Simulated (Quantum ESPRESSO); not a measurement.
TaTe: phonons with PBEsol

Crystal: TaTe.

```
CELL_PARAMETERS angstrom
3.61695 0.00000 0.00000
0.00000 3.61695 0.00000
0.00000 0.00000 3.61695
ATOMIC_POSITIONS crystal
Ta 0.00000 0.00000 0.00000
Te 0.50000 0.50000 0.50000
```

The cell was built by a generator and needn't be a form met in nature.

```
Program             : Quantum ESPRESSO 7.5
Task                : phonons
Functional          : PBEsol
Potentials or basis : PseudoDojo 0.4.1 SR PBEsol standard
Cutoff              : 1088 eV
Density cutoff      : 4354 eV
k mesh              : 6 × 6 × 6, shifted
Occupations         : fermi-dirac, width 0.05 eV
Spin                : no spin polarisation
Target pressure     : -3 GPa
Mixing beta         : 0.5
Most SCF iterations : 120
SCF threshold       : 4e-10 Ry
```

The relaxed volume is 19.78 Å³/atom. The relaxed cell is a = 3.407 Å, b = 3.407 Å, c = 3.407 Å, α = 90.00°, β = 90.00°, γ = 90.00°. The space group after relaxing (to 0.05 Å) is Pm-3m (No. 221). The pressure after relaxing is -3.0 GPa. The band gap on the k mesh is none (metal or under the smearing width). The highest phonon frequency at Γ is 120 cm⁻¹.

The path:
| step | energy change (eV) | largest force (eV/Å) | pressure (GPa) | volume (Å³) |
| --- | --- | --- | --- | --- |
| 1 | 0.0000 | 0.0000 | -19.59 | 47.32 |
| 2 | -0.4120 | 0.0000 | -13.71 | 43.43 |
| 3 | -0.6257 | 0.0000 | 3.31 | 38.00 |
| 4 | -0.6198 | 0.0000 | -4.03 | 39.85 |
| 5 | -0.6258 | 0.0000 | -3.07 | 39.58 |
| 6 | -0.6262 | 0.0000 | -3.00 | 39.56 |

Final structure:
```
Ta Te
1.0
     3.40723    0.00000    0.00000
     0.00000    3.40723    0.00000
     0.00000    0.00000    3.40723
Ta Te
1 1
Direct
  0.00000 0.00000 0.00000
  0.50000 0.50000 0.50000
```

Levels at points of the mesh, in eV from the Fermi level:
```tsv
k point	band 11	band 12	band 13	band 14	band 15	band 16	band 17	band 18
(0.08, 0.08, 0.08)	-3.55	-3.55	-3.03	-1.14	-1.14	1.42	1.42	1.59
```

Phonon frequencies in cm⁻¹ (negative: imaginary):
| q point | frequencies |
| --- | --- |
| (0.000, 0.000, 0.000) | -6 -6 -6 120 120 120 |

Optical modes at Γ, degenerate ones joined:
| cm⁻¹ | components | symmetry | active in |
| --- | --- | --- | --- |
| 120 | 3 | T1u | IR |

Run time: 9.4 min on 1 thread of AMD EPYC (Zen 3), on a shared host, peak memory 0.09 GiB.

Caveat: the mesh is thin for the phonons of a metal; the volume moved by over 15 % at a fixed basis, so the end points are rough; the cell is more than 3 GPa from zero pressure, which shifts response properties. Spin-orbit coupling is left out, which matters for the levels of Ta, Te.
